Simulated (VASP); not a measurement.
A run of VASP 6.6.1 is set up as follows.

Contents of INCAR:

```
SYSTEM = Si63C64
PREC = Accurate ; ENCUT = 420
EDIFF = 1E-5 ; ISMEAR = 0
SIGMA = 0.01 ; LREAL = Auto
LASPH = .True. ; NELM = 100
ALGO = Normal ; ISIF = 2
LWAVE = .False. ; LCHARG = .False.
ISPIN = 2 ; MAGMOM = 0 0 0 0 0 0 0 0 0 0 0 0 0 0 0 0 0 0 0 0 0 0 0 0 0 0 0 0 0 0 0 0 0 0 0 0 0 0 0 0 0 0 0 0 0 0 0 0 0 0 0 0 0 0 0 0 0 0 0 0 0 0 0 1 0 0 0 0 0 0 0 0 0 0 0 0 0 0 0 0 0 0 0 0 0 0 0 0 0 0 0 0 0 0 0 0 0 0 0 0 0 0 0 0 0 0 0 0 0 0 0 0 0 0 0 0 0 0 0 0 0 0 0 0 0 0 0
LORBIT = 11 ; NUPDOWN = 1
GGA = PE ; IBRION = 2
NSW = 40 ; EDIFFG = -0.02
NELECT = 507 ; ISYM = 0
NCORE = 4
```

The input KPOINTS:

```
regular mesh
0
Gamma
  1 1 1
  0 0 0
```

File POSCAR:

```
Si63C64
1.0
   12.3760000000      0.0000000000      0.0000000000
   -6.1880000000     10.7179303972      0.0000000000
    0.0000000000      0.0000000000     10.1300000000
Si C
63 64
Direct
    0.0000000000      0.0000000000      0.0000000000
    0.0000000000      0.0000000000      0.5000000000
    0.1666666667      0.0833333333      0.7500000000
    0.0000000000      0.2500000000      0.0000000000
    0.0833333333      0.4166666667      0.2500000000
    0.0000000000      0.2500000000      0.5000000000
[... 119 lines left out ...]
    0.7500000000      0.7500000000      0.6875000000
    0.9166666667      0.8333333333      0.9375000000
```

Potentials or basis: VASP PAW PBE potentials, release 64 (Si, C).

The run is started by

```console
$ cat potpaw_PBE.64/Si/POTCAR potpaw_PBE.64/C/POTCAR > POTCAR
$ mpirun -np 16 vasp_gam > vasp.out
```

Predict the energy gained by relaxing.

17.0 meV/atom.

Step by step:
```
step  energy change (eV)  largest force (eV/Å)  pressure (GPa)
   1              0.0000                3.3649           -2.97
   2             -1.1149                2.1326           -3.08
   3             -1.1594                1.8010           -3.06
   4             -1.8065                0.7953           -3.09
   5             -1.8326                0.8773           -3.07
   6             -2.0227                0.4130           -3.12
   7             -2.0323                0.3885           -3.13
   8             -2.0831                0.3296           -3.11
   9             -2.0948                0.2892           -3.10
  10             -2.1247                0.1816           -3.07
  11             -2.1283                0.1586           -3.06
  12             -2.1415                0.0643           -3.05
  13             -2.1425                0.0738           -3.05
  14             -2.1480                0.0638           -3.05
  15             -2.1480                0.0685           -3.05
  16             -2.1510                0.0541           -3.05
  17             -2.1512                0.0566           -3.05
  18             -2.1528                0.0237           -3.05
  19             -2.1528                0.0269           -3.05
  20             -2.1534                0.0159           -3.05
```

Caveat: the cell carries a net charge on a neutralising background, which shifts energy and pressure; the cell is charged against a uniform background, so pressure and absolute levels hang on convention; the cutoff is under 1.25 times the usual one of these potentials, so pressure, stress and relaxed cells hold a basis-set (Pulay) error; the total moment is fixed, so each spin has its own Fermi level.

Run time: the PBE relaxation behind this (127 atoms in its input) needed 8 min on 16 MPI ranks of AMD EPYC 9R45 (Zen 5). The host was shared, so the time is rough.
